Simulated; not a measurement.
Theory: DFT PBE, scalar-relativistic, plane waves, PAW. Settings: cutoff 420 eV, Γ-centred meshes spaced at most about 0.3 Å⁻¹, and about 0.25 Å⁻¹ or finer for metals (2π included), Gaussian smearing. No spin polarisation in the final relaxations.

Temperature and zero-point effects are left out.

Two forms of La2SiF2 were relaxed alike.

1.

```
CELL_PARAMETERS angstrom
6.03618 0.00000 0.00000
-3.01809 5.22749 0.00000
0.00000 0.00000 4.46409
ATOMIC_POSITIONS crystal
La 0.33333 0.66667 0.00000
La 0.66667 0.33333 0.00000
Si 0.00000 0.00000 0.50000
F 0.33333 0.66667 0.50000
F 0.66667 0.33333 0.50000
```

2.

```
CELL_PARAMETERS angstrom
5.36817 0.00000 0.00000
-2.68408 4.64897 0.00000
0.00000 0.00000 8.53952
ATOMIC_POSITIONS crystal
La 0.33333 0.66667 0.00000
La 0.66667 0.33333 0.00000
Si 0.00000 0.00000 0.00000
F 0.00000 0.00000 0.78266
F 0.00000 0.00000 0.21734
```

Task: Which is lower in energy, and by how much?

Result: Cell 1 is lower, by 0.39 eV/atom. Cell 1 has space group P6/mmm (No. 191), 28.2 Å³/atom and no gap on its mesh; cell 2 has space group P6/mmm (No. 191), 42.6 Å³/atom and no gap. The shortest distance is 2.23 Å (La–F) in cell 1 and 1.86 Å (Si–F) in cell 2. In cell 1, La has 2 F at 2.23 Å; Si is surrounded by 6 F at 3.48 Å (long contacts); F has 2 La at 2.23 Å, 3 F at 3.48 Å and 3 Si at 3.48 Å. In cell 2, around La lie 3 Si at 3.10 Å, 3 La at 3.10 Å and 6 F at 3.61 Å; Si is surrounded by 2 F at 1.86 Å and 6 La at 3.10 Å; F has 1 Si at 1.86 Å and 6 La at 3.61 Å. Both come from invented guesses. A third cell relaxed alike, in I4/mmm, lies 1.12 eV/atom below the lower of the two.

Weakly bound directions are ill-defined at this level, which has no dispersion term (P6/mmm at 42.6 Å³/atom), and this can change margins and order among such cells. Cells relaxed within their symmetry can be saddle points.

Timing: 3 of the runs behind this (PBE cell relaxation; inputs of 5 atoms) took 32 s to 4.9 min of wall time each, on one thread of Arm Neoverse V2. Launch command: `dft run input.yaml --threads 1 --pin off --max-ram 2560MiB --backend cpu --events-out ev --progress --plain --runs-dir out`. The hosts were shared, so the times are rough. The program was a development build.
